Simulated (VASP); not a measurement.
Here is a VASP 6.6.1 calculation.

File INCAR:

```
SYSTEM = InAs
PREC = Accurate ; ENCUT = 520
EDIFF = 1E-6 ; ISMEAR = 0
SIGMA = 0.02 ; LREAL = .False.
LASPH = .True. ; NELM = 100
ALGO = Normal ; ISIF = 2
LWAVE = .False. ; LCHARG = .False.
NBANDS = 26
```

KPOINTS

```
Automatic mesh
0
Gamma
  7 5 7
  0 0 0
```

File POSCAR:

```
InAs                                    
1.0
    4.2585430590      0.0000000000      0.0000000000
    0.0000000000      6.0224893500      0.0000000000
    0.0000000000      0.0000000000      4.2738783252
  In              As            
     2     2
Direct
     0.0000000000000000    0.0003682470326809    0.0000000000000000
     0.5000000000000000    0.5003682470326809    0.5000000000000000
     0.0000000000000000    0.2496317529673192    0.5000000000000000
     0.5000000000000000    0.7496317529673191    0.0000000000000000
```

The input KPOINTS_OPT:

```
path GXSYGZURTZ,YT,UX,SR
10
line-mode
reciprocal
 0.0000000000  0.0000000000  0.0000000000  G
-0.5000000000  0.0000000000  0.0000000000  X

-0.5000000000  0.0000000000  0.0000000000  X
-0.5000000000  0.0000000000 -0.5000000000  S

-0.5000000000  0.0000000000 -0.5000000000  S
 0.0000000000  0.0000000000 -0.5000000000  Y

 0.0000000000  0.0000000000 -0.5000000000  Y
 0.0000000000  0.0000000000  0.0000000000  G

 0.0000000000  0.0000000000  0.0000000000  G
 0.0000000000 -0.5000000000  0.0000000000  Z

 0.0000000000 -0.5000000000  0.0000000000  Z
-0.5000000000 -0.5000000000  0.0000000000  U

-0.5000000000 -0.5000000000  0.0000000000  U
-0.5000000000 -0.5000000000 -0.5000000000  R

-0.5000000000 -0.5000000000 -0.5000000000  R
 0.0000000000 -0.5000000000 -0.5000000000  T

 0.0000000000 -0.5000000000 -0.5000000000  T
 0.0000000000 -0.5000000000  0.0000000000  Z

 0.0000000000  0.0000000000 -0.5000000000  Y
 0.0000000000 -0.5000000000 -0.5000000000  T

-0.5000000000 -0.5000000000  0.0000000000  U
-0.5000000000  0.0000000000  0.0000000000  X

-0.5000000000  0.0000000000 -0.5000000000  S
-0.5000000000 -0.5000000000 -0.5000000000  R
```

Potentials or basis: VASP PAW LDA potentials, release 64 (In_d, As).

Command:

```bash
$ cat potpaw_LDA.64/In_d/POTCAR potpaw_LDA.64/As/POTCAR > POTCAR
$ mpirun -np 1 vasp_std > vasp.out
```

(1) Estimate the pressure.

(2) Predict the band gap along the path.

## Answers

(1) 0.1 GPa.

(2) none (metal or under the smearing width).

Caveat: spin-orbit coupling is left out, which moves the levels of the heavy elements.

The LDA band structure behind this (4 atoms in its input) took 3.7 min of wall time on one MPI rank of AMD EPYC 7R13 (Zen 3). The host was shared with other jobs.
